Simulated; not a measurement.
**Na, simple cubic: geometry optimisation**

Theory: DFT, revPBE, plane waves (420 eV) with PAW, scalar-relativistic. The PAW files were generated under PBE, with cores re-solved for the functional.

k-point mesh 9×9×9, Fermi-Dirac smearing 0.1 eV, no spin polarisation. Cell and atoms relax.

Starting structure:

```
Na
1.0
     3.44052    0.00000    0.00000
     0.00000    3.44052    0.00000
     0.00000    0.00000    3.44052
Na
1
Direct
  0.00000 0.00000 0.00000
```

Question: What cell does the relaxation end in?

Answer: Pm-3m with a = 3.486 Å; 42.35 Å³ per atom against 40.73 at the start (4.0 %).

Question: How much energy does the relaxation gain?

Answer: 1.2 meV per atom.

Time and hardware: the revPBE relaxation behind this took 1.5 s (wall time) on 2 threads of Arm Neoverse V1. The host was shared, so the time is rough. The program was a development build.
